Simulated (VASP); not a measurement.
Here is a VASP 6.6.1 calculation.

Contents of INCAR:

```
SYSTEM = Ni5C2
PREC     = Accurate       ! precision mode
ENCUT    = 520            ! plane-wave cutoff, eV
EDIFF    = 1E-6           ! SCF threshold, eV
ISMEAR   = -1             ! smearing method
SIGMA    = 0.05           ! smearing width, eV
LREAL    = .FALSE.        ! projectors in reciprocal space
LASPH    = .TRUE.         ! aspherical terms in the spheres
NELM     = 100            ! most SCF steps
ALGO     = Normal         ! electronic algorithm
ISIF     = 2              ! what is computed and relaxed
LWAVE    = .FALSE.        ! write WAVECAR
LCHARG   = .FALSE.        ! write CHGCAR
ISPIN    = 2              ! spin polarisation
MAGMOM   = 1 1 1 1 1 0 0  ! initial moments
LORBIT   = 11             ! projections on sites
LMAXMIX  = 4              ! l up to which the mixer works
GGA      = MK             ! functional
LUSE_VDW = .TRUE.       
AGGAC    = 0.0          
PARAM1   = 0.1234       
PARAM2   = 0.711357     
ZAB_VDW  = -1.8867
```

KPOINTS

```
Automatic mesh
0
G
  12 12 1
  0 0 0
```

POSCAR

```
Ni5C2
1.0
    2.4920000000      0.0000000000      0.0000000000
   -1.2460000000      2.1581353062      0.0000000000
    0.0000000000      0.0000000000     24.5360000000
Ni C
5 2
Direct
    0.0000000000      0.0000000000      0.2649168569
    0.3333333333      0.6666666667      0.3478154548
    0.6666666667      0.3333333333      0.4307140528
    0.0000000000      0.0000000000      0.5136126508
    0.3333333333      0.6666666667      0.5965112488
    0.3333333333      0.6666666667      0.7350831431
    0.6666666667      0.3333333333      0.7350831431
```

Potentials or basis: VASP PAW PBE potentials, release 64 (Ni, C).

Command:

```sh
$ cat potpaw_PBE.64/Ni/POTCAR potpaw_PBE.64/C/POTCAR > POTCAR
$ mpirun -np 1 vasp_std > vasp.out
```

Question: Predict the site moments.

Answer: Ni +0.67, +0.69, +0.66; C -0.00, +0.00 μB.

Question: What does it give for the largest force?

Answer: 0.308 eV/Å.

Question: What does it give for the band gap on the k mesh?

Answer: None (metal or under the smearing width).

Question: Estimate the net moment.

Answer: 3.30 μB per cell.

Forces in eV/Å, atoms in the order of the input:
```
Ni   0.000  0.000  0.308
Ni   0.000  0.000 -0.110
Ni   0.000  0.000  0.001
Ni   0.000  0.000  0.105
Ni   0.000  0.000 -0.262
C    0.000  0.000 -0.035
C    0.000  0.000 -0.007
```

Caveat: the PAW data sets were made with another functional, which shifts forces and pressure a little.

The rev-vdW-DF2 single point behind this (7 atoms in its input) took 15 min of wall time on one MPI rank of Intel Xeon Platinum 8259CL (Skylake/Cascade Lake). The host was shared with other jobs, which can slow a run.
